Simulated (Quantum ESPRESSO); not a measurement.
# HfO2 (Fm-3m): zone-centre phonons, part 2 of 5

Aim: the zone-centre modes of HfO2 (Fm-3m).

Quantum ESPRESSO 7.5; DFT PBEsol, scalar-relativistic, plane waves, PseudoDojo norm-conserving pseudopotentials.

So far. Step 2 (A probe with smearing): A gap of 3.6 eV opens on this mesh, so the crystal is taken as an insulator; the start stands at -13 GPa. Step 4 (Self-consistent run for the response): The cell stands at -0.001 GPa, close enough for phonons.

## Step 5: Zone-centre response

At q = 0 one unit cell holds all displacements; symmetry groups them into irreducible representations that are solved one by one. The response to a field gives ε∞ and the Born charges, which polar modes need.

The input, ph.in:

```
phonons
&INPUTPH
  prefix = 'x'
  outdir = './tmp'
  fildyn = 'g.dyn'
  tr2_ph = 1.0d-18
  epsil  = .true.
/
0.000000000000 0.000000000000 0.000000000000
```

The run is started by

```console
$ OMP_NUM_THREADS=1 mpirun -n 4 ph.x -nk 4 -in ph.in > ph.out
```

Output:

```text
[banners, grids, parts of the stress and lines that vanish by symmetry left out]
[banner, memory and clock lines left out]
Program PHONON v.7.5

     ./tmp/x.save/

     IMPORTANT: XC functional enforced from input :
     Exchange-correlation= PBESOL
                           (   1   4  10   8   0   0   0)
     Any further DFT definition will be discarded
     Please, verify this is what you really want

     G-vector sticks info

     Reading collected, re-writing distributed wavefunctions in ./tmp/

     Number and degeneracy of irreps per q-point
       N         xq(1)         xq(2)         xq(3)   N irreps
       1   0.000000000   0.000000000   0.000000000       3
        3   3   3

     Calculation of q =    0.0000000   0.0000000   0.0000000

     phonons

     bravais-lattice index     =            0
     lattice parameter (alat)  =       6.7102  a.u.
     unit-cell volume          =     213.6436 (a.u.)^3
     number of atoms/cell      =            3
     number of atomic types    =            2
     kinetic-energy cut-off    =      92.0000  Ry
     charge density cut-off    =     368.0000  Ry
     convergence threshold     =      1.0E-18
     beta                      =       0.7000
     number of iterations used =            4
     Exchange-correlation= PBESOL
                           (   1   4  10   8   0   0   0)

     celldm(1)=    6.71019  celldm(2)=    0.00000  celldm(3)=    0.00000
     celldm(4)=    0.00000  celldm(5)=    0.00000  celldm(6)=    0.00000

     crystal axes: (cart. coord. in units of alat)
               a(1) = ( -0.7071  0.0000  0.7071 )
               a(2) = (  0.0000  0.7071  0.7071 )
               a(3) = ( -0.7071  0.7071  0.0000 )

     reciprocal axes: (cart. coord. in units 2 pi/alat)
               b(1) = ( -0.7071 -0.7071  0.7071 )
               b(2) = (  0.7071  0.7071  0.7071 )
               b(3) = ( -0.7071  0.7071 -0.7071 )

     Atoms inside the unit cell:

     Cartesian axes

     site n.  atom      mass           positions (alat units)
        1  Hf    178.4900   tau(    1) = (    0.00000    0.00000    0.00000  )
        2  O      15.9990   tau(    2) = (   -1.06066    1.06066    1.06066  )
        3  O      15.9990   tau(    3) = (   -0.35355    0.35355    0.35355  )

     Computing dynamical matrix for
                    q = (   0.0000000   0.0000000   0.0000000 )

     49 Sym.Ops. (with q -> -q+G )

     G cutoff =  419.7184  (  25509 G-vectors)     FFT grid: ( 45, 45, 45)
     number of k points=    29
                       cart. coord. in units 2pi/alat
        k(    1) = (   0.0000000   0.0000000   0.0000000), wk =   0.0039062
        k(    2) = (  -0.0883883   0.0883883  -0.0883883), wk =   0.0312500
        k(    3) = (  -0.1767767   0.1767767  -0.1767767), wk =   0.0312500
        [... further k-points left out ...]

     PseudoPot. # 1 for Hf read from file:
     ./pseudo/Hf.upf
     Pseudo is Norm-conserving + core correction, Zval = 12.0
     Using radial grid of 1656 points,  8 beta functions with:
                l(1) =   0
                l(2) =   0
                l(3) =   1
                l(4) =   1
                l(5) =   2
                l(6) =   2
                l(7) =   3
                l(8) =   3

     PseudoPot. # 2 for O  read from file:
     ./pseudo/O.upf
     Pseudo is Norm-conserving + core correction, Zval =  6.0
     Using radial grid of  936 points,  5 beta functions with:
                l(1) =   0
                l(2) =   0
                l(3) =   1
                l(4) =   1
                l(5) =   2

     Mode symmetry, O_h (m-3m)  point group:

     Electric field:
     Dielectric constant
     Born effective charges as d Force / d E

     Atomic displacements:
     There are    3 irreducible representations

     Representation     1      3 modes -  To be done

     Representation     2      3 modes -  To be done

     Representation     3      3 modes -  To be done

     Alpha used in Ewald sum =   2.8000

     Electric Fields Calculation

      iter #   1   av.it.:   7.7
      thresh= 1.000E-02 alpha_mix =  0.700 |ddv_scf|^2 =  1.899E-08

      iter #   2   av.it.:  14.7
      thresh= 1.378E-05 alpha_mix =  0.700 |ddv_scf|^2 =  6.030E-10

      iter #   3   av.it.:  14.6
      thresh= 2.456E-06 alpha_mix =  0.700 |ddv_scf|^2 =  4.925E-11

      iter #   4   av.it.:  14.5
      thresh= 7.018E-07 alpha_mix =  0.700 |ddv_scf|^2 =  2.123E-12

      iter #   5   av.it.:  14.0
      thresh= 1.457E-07 alpha_mix =  0.700 |ddv_scf|^2 =  4.794E-14

      iter #   6   av.it.:  14.7
      thresh= 2.190E-08 alpha_mix =  0.700 |ddv_scf|^2 =  1.113E-16

      iter #   7   av.it.:  14.2
      thresh= 1.055E-09 alpha_mix =  0.700 |ddv_scf|^2 =  9.785E-18

      iter #   8   av.it.:  14.1
      thresh= 3.128E-10 alpha_mix =  0.700 |ddv_scf|^2 =  5.607E-20

     End of electric fields calculation

          Dielectric constant in cartesian axis

          (       5.229116786      -0.000000000      -0.000000000 )
          (      -0.000000000       5.229116786       0.000000000 )
          (      -0.000000000       0.000000000       5.229116786 )

          Effective charges (d Force / dE) in cartesian axis without acoustic sum rule applied (asr)

           atom    1  Hf    Mean Z*:        5.51916
      Ex  (        5.51916        0.00000        0.00000 )
      Ey  (       -0.00000        5.51916       -0.00000 )
      Ez  (        0.00000       -0.00000        5.51916 )
           atom    2  O     Mean Z*:       -2.75933
      Ex  (       -2.75933        0.00000       -0.00000 )
      Ey  (        0.00000       -2.75933        0.00000 )
      Ez  (       -0.00000        0.00000       -2.75933 )
           atom    3  O     Mean Z*:       -2.75933
      Ex  (       -2.75933       -0.00000       -0.00000 )
      Ey  (       -0.00000       -2.75933        0.00000 )
      Ez  (       -0.00000        0.00000       -2.75933 )

          Effective charges Sum: Mean:        0.00051
              0.00051       -0.00000       -0.00000
              0.00000        0.00051        0.00000
             -0.00000        0.00000        0.00051

          Effective charges (d Force / dE) in cartesian axis with asr applied:
           atom    1  Hf    Mean Z*:        5.51899
      E*x (        5.51899        0.00000        0.00000 )
      E*y (       -0.00000        5.51899       -0.00000 )
      E*z (        0.00000       -0.00000        5.51899 )
           atom    2  O     Mean Z*:       -2.75950
      E*x (       -2.75950        0.00000        0.00000 )
      E*y (        0.00000       -2.75950        0.00000 )
      E*z (       -0.00000       -0.00000       -2.75950 )
           atom    3  O     Mean Z*:       -2.75950
      E*x (       -2.75950       -0.00000       -0.00000 )
      E*y (       -0.00000       -2.75950        0.00000 )
      E*z (       -0.00000        0.00000       -2.75950 )

     Representation #   1 modes #   1   2   3

     Self-consistent Calculation

      iter #   1   av.it.:   8.4
      thresh= 1.000E-02 alpha_mix =  0.700 |ddv_scf|^2 =  7.525E-07

      iter #   2   av.it.:  14.9
      thresh= 8.675E-05 alpha_mix =  0.700 |ddv_scf|^2 =  2.219E-08

      iter #   3   av.it.:  14.7
      thresh= 1.490E-05 alpha_mix =  0.700 |ddv_scf|^2 =  4.603E-11

      iter #   4   av.it.:  14.9
      thresh= 6.784E-07 alpha_mix =  0.700 |ddv_scf|^2 =  3.393E-13

      iter #   5   av.it.:  14.7
      thresh= 5.825E-08 alpha_mix =  0.700 |ddv_scf|^2 =  2.128E-15

      iter #   6   av.it.:  14.8
      thresh= 4.613E-09 alpha_mix =  0.700 |ddv_scf|^2 =  3.775E-17

[...]
End of self-consistent calculation

     Convergence has been achieved

     Representation #   2 modes #   4   5   6

     Self-consistent Calculation

[...]
End of self-consistent calculation

     Convergence has been achieved

     Representation #   3 modes #   7   8   9

     Self-consistent Calculation

[...]
iter #   2   av.it.:  14.9
      thresh= 8.520E-05 alpha_mix =  0.700 |ddv_scf|^2 =  3.407E-08

      iter #   3   av.it.:  14.9
      thresh= 1.846E-05 alpha_mix =  0.700 |ddv_scf|^2 =  3.178E-10

      iter #   4   av.it.:  14.6
      thresh= 1.783E-06 alpha_mix =  0.700 |ddv_scf|^2 =  1.682E-12

      iter #   5   av.it.:  14.2
      thresh= 1.297E-07 alpha_mix =  0.700 |ddv_scf|^2 =  4.520E-14

      iter #   6   av.it.:  14.5
      thresh= 2.126E-08 alpha_mix =  0.700 |ddv_scf|^2 =  4.567E-16

      iter #   7   av.it.:  14.7
      thresh= 2.137E-09 alpha_mix =  0.700 |ddv_scf|^2 =  1.906E-17

      iter #   8   av.it.:  14.9
      thresh= 4.366E-10 alpha_mix =  0.700 |ddv_scf|^2 =  1.728E-19

     End of self-consistent calculation

     Convergence has been achieved

     Number of q in the star =    1
     List of q in the star:
          1   0.000000000   0.000000000   0.000000000

          Dielectric constant in cartesian axis

          (       5.229116786      -0.000000000      -0.000000000 )
          (      -0.000000000       5.229116786       0.000000000 )
          (      -0.000000000       0.000000000       5.229116786 )

          Effective charges (d Force / dE) in cartesian axis without acoustic sum rule applied (asr)

           atom    1  Hf    Mean Z*:        5.51916
      Ex  (        5.51916        0.00000        0.00000 )
      Ey  (       -0.00000        5.51916       -0.00000 )
      Ez  (        0.00000       -0.00000        5.51916 )
           atom    2  O     Mean Z*:       -2.75933
      Ex  (       -2.75933        0.00000       -0.00000 )
      Ey  (        0.00000       -2.75933        0.00000 )
      Ez  (       -0.00000        0.00000       -2.75933 )
           atom    3  O     Mean Z*:       -2.75933
      Ex  (       -2.75933       -0.00000       -0.00000 )
      Ey  (       -0.00000       -2.75933        0.00000 )
      Ez  (       -0.00000        0.00000       -2.75933 )

          Effective charges Sum: Mean:        0.00051
              0.00051       -0.00000       -0.00000
              0.00000        0.00051        0.00000
             -0.00000        0.00000        0.00051

          Effective charges (d Force / dE) in cartesian axis with asr applied:
           atom    1  Hf    Mean Z*:        5.51899
      E*x (        5.51899        0.00000        0.00000 )
      E*y (       -0.00000        5.51899       -0.00000 )
      E*z (        0.00000       -0.00000        5.51899 )
           atom    2  O     Mean Z*:       -2.75950
      E*x (       -2.75950        0.00000        0.00000 )
      E*y (        0.00000       -2.75950        0.00000 )
      E*z (       -0.00000       -0.00000       -2.75950 )
           atom    3  O     Mean Z*:       -2.75950
      E*x (       -2.75950       -0.00000       -0.00000 )
      E*y (       -0.00000       -2.75950        0.00000 )
      E*z (       -0.00000        0.00000       -2.75950 )

     Diagonalizing the dynamical matrix

     q = (    0.000000000   0.000000000   0.000000000 )

 **************************************************************************
     freq (    1) =      -0.054449 [THz] =      -1.816236 [cm-1]
     freq (    2) =      -0.054449 [THz] =      -1.816236 [cm-1]
     freq (    3) =      -0.054449 [THz] =      -1.816236 [cm-1]
     freq (    4) =       7.103398 [THz] =     236.943837 [cm-1]
     freq (    5) =       7.103398 [THz] =     236.943837 [cm-1]
     freq (    6) =       7.103398 [THz] =     236.943837 [cm-1]
     freq (    7) =      17.560186 [THz] =     585.744750 [cm-1]
     freq (    8) =      17.560186 [THz] =     585.744750 [cm-1]
     freq (    9) =      17.560186 [THz] =     585.744750 [cm-1]
 **************************************************************************

     Mode symmetry, O_h (m-3m)  point group:

     freq (   1-   3) =         -1.8  [cm-1]   --> T_1u G_15  G_4- I
     freq (   4-   6) =        236.9  [cm-1]   --> T_1u G_15  G_4- I
     freq (   7-   9) =        585.7  [cm-1]   --> T_2g G_25' G_5+ R
```

Wall time 4.2 min (4 MPI ranks of Arm Neoverse V2, shared host); 17 min of CPU time.

Read from the output:

* miss of the charge sum rule: 5.00e-4 e
* largest acoustic frequency at the zone centre before the sum rule: -1.82 cm⁻¹
* highest optical zone-centre mode (no LO-TO term): 585.7 cm⁻¹
* lowest optical zone-centre mode: 236.9 cm⁻¹
* mean high-frequency dielectric constant: 5.229
* largest Born charge in size (third of the trace): 5.519 e

Born charge (rows field, columns displacement), before the sum rule (e), principal values of the symmetric part by kind of site:

```csv
atom,atoms with these values,low,middle,high,mean
Hf1,1,5.52,5.52,5.52,5.52
O2,2,-2.76,-2.76,-2.76,-2.76
```

In full for Hf1:

```
5.52 0.00 0.00
0.00 5.52 0.00
0.00 0.00 5.52
```

High-frequency dielectric tensor:

```
5.23 0.00 0.00
0.00 5.23 0.00
0.00 0.00 5.23
```

The acoustic modes at Γ come out as far as 1.8 cm⁻¹ from zero, where they should vanish, a small numerical error; the Born charges miss their sum rule by 5.0e-4 e, which is good.

## Step 6: Zone-centre analysis

A rigid shift of the crystal must cost nothing, but grids and finite bases break this; the acoustic sum rule is imposed before the matrix is diagonalised again. With Born charges the intensities follow, and the static dielectric tensor.

The input, dynmat.in:

```
&INPUT
  fildyn = 'g.dyn'
  asr    = 'simple'
  fileig = 'dynmat.eig'
  lperm  = .true.
/
```

The run is started by

```console
$ dynmat.x -in dynmat.in > dynmat.out
```

Output:

```text
[banner, memory and clock lines left out]
Program DYNMAT v.7.5

     Reading Dynamical Matrix from file g.dyn
     ...Force constants read
     ...epsilon and Z* read
     A direction for q was not specified:TO-LO splitting will be absent

     Polarizability (A^3 units)
     multiply by 0.414988 for Clausius-Mossotti correction
        10.654501   -0.000000   -0.000000
        -0.000000   10.654501    0.000000
        -0.000000    0.000000   10.654501

     IR activities are in (D/A)^2/amu units

# mode   [cm-1]    [THz]      IR
    1     -0.00   -0.0000    0.0000
    2     -0.00   -0.0000    0.0000
    3      0.00    0.0000    0.0000
    4    236.94    7.1033   25.8987
    5    236.94    7.1033   25.8987
    6    236.94    7.1033   25.8987
    7    585.74   17.5601    0.0000
    8    585.74   17.5601    0.0000
    9    585.74   17.5601    0.0000

Electronic dielectric permittivity tensor (relative, adimensional)
         5.229117   -0.000000   -0.000000
        -0.000000    5.229117    0.000000
        -0.000000    0.000000    5.229117

 ... with zone-center polar mode contributions
        36.307248   -0.000000   -0.000000
        -0.000000   36.307248   -0.000000
        -0.000000   -0.000000   36.307248

[end of the log left out, with the tail of the file of modes that dynmat.x writes under the same name]
```

The job ended after 0.45 s (1 thread).

Read from the output:

```
mean static dielectric constant : 36.31
```

Unit eigenvectors of the mass-weighted matrix after the sum rule; no LO-TO term. Modes at Γ, with each element's share of the kinetic energy:

```csv
mode,frequency (cm⁻¹),symmetry,Hf %,O %
1,0.0,acoustic,85,15
2,0.0,acoustic,85,15
3,0.0,acoustic,85,15
4,236.9,T1u,15,85
5,236.9,T1u,15,85
6,236.9,T1u,15,85
7,585.7,T2g,0,100
8,585.7,T2g,0,100
9,585.7,T2g,0,100
```

Displacements in mode 4 (236.9 cm⁻¹), the largest set to 1:
```
Hf1  0.01  0.02 -0.18
O2  -0.07 -0.11  1.00
O3  -0.07 -0.11  1.00
```

Displacements in mode 9 (585.7 cm⁻¹), the largest set to 1:
```
Hf1  0.00  0.00  0.00
O2   0.00  0.00  1.00
O3   0.00  0.00 -1.00
```

Degenerate modes summed, no LO-TO term. Infrared lines, with heights relative to the strongest:

```csv
position (cm⁻¹),lines merged,label,"IR intensity, relative"
237,3,T1u,100
586,3,T2g,0.0
```

Static dielectric tensor (ions relaxed, fixed cell):

```
36.31  0.00  0.00
 0.00 36.31  0.00
 0.00  0.00 36.31
```

The rule moves no optical mode by more than 0.1 cm⁻¹.

(Part 2 of 5 ends here.)

[Host names and launcher messages were left out of these logs when they were recorded.]

[Logs are printed without paths, hosts, clocks, repeated set-up lines and the standing remarks that a program may print on its own settings, such as how far it seeks lower states.]

[Hosts, paths, dates, database ids (printed as entryN), source tags and the programs' standing remarks are cut or masked in the printed files.]
